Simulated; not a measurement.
Level of theory: DFT PBE, scalar-relativistic, plane waves, PAW. All cells share a 420 eV cutoff and Γ-centred k meshes spaced at most about 0.3 Å⁻¹ (about 0.25 or finer for metals, 2π included). No spin polarisation.

These are static total energies at zero pressure.

Two relaxed structures of HfCl5:

A.

```
CELL_PARAMETERS angstrom
2.82473 1.63086 7.29939
-2.82473 1.63086 7.29939
0.00000 -3.26172 7.29939
ATOMIC_POSITIONS crystal
Hf 0.50000 0.50000 0.50000
Cl 0.00000 0.00000 0.50000
Cl 0.50000 0.00000 0.00000
Cl 0.00000 0.50000 0.00000
Cl 0.39341 0.39341 0.39341
Cl 0.60659 0.60659 0.60659
```

B.

```
CELL_PARAMETERS angstrom
5.64940 0.00000 0.00000
-2.82470 4.89252 0.00000
0.00000 0.00000 8.75703
ATOMIC_POSITIONS crystal
Hf 0.00000 0.00000 0.50000
Cl 0.50000 0.00000 0.50000
Cl 0.00000 0.50000 0.50000
Cl 0.50000 0.50000 0.50000
Cl 0.00000 0.00000 0.23335
Cl 0.00000 0.00000 0.76665
```

Problem. Which is lower in energy, and by how much?

Solution. They are level within the accuracy (2 meV/atom apart, with A the lower in these runs). A has space group R-3m (No. 166), 33.6 Å³/atom and no gap on its mesh; B has space group P6/mmm (No. 191), 40.3 Å³/atom and no gap. In A, Hf is surrounded by 2 Cl at 2.33 Å and 6 Cl at 2.82 Å; around Cl on a site of symmetry 2/m lie 2 Hf at 2.82 Å, 4 Cl at 2.82 Å and 4 Cl at 3.66 Å; around Cl on a site of symmetry 3m lie 1 Hf at 2.33 Å and 6 Cl at 3.66 Å. In B, around Hf lie 2 Cl at 2.34 Å and 6 Cl at 2.82 Å; Cl on a site of symmetry mmm is surrounded by 4 Cl at 2.82 Å, 2 Hf at 2.82 Å and 4 Cl at 3.66 Å; Cl on a site of symmetry 6mm has 1 Hf at 2.34 Å and 6 Cl at 3.66 Å. Both come from invented guesses.

For metals, differences of a few meV/atom aren't resolved. Weakly bound directions are ill-defined at this level, which has no dispersion term (R-3m, P6/mmm), and this can change margins and order among such cells. These runs have no spin–orbit coupling, which can matter for Hf. In R-3m, P6/mmm an odd number of electrons in the primitive cell allows no gap without spin; a larger cell or a magnetic state could open one. A magnetic state wasn't ruled out in cells without spin, among them R-3m, P6/mmm. Cells relaxed within their symmetry can be saddle points.
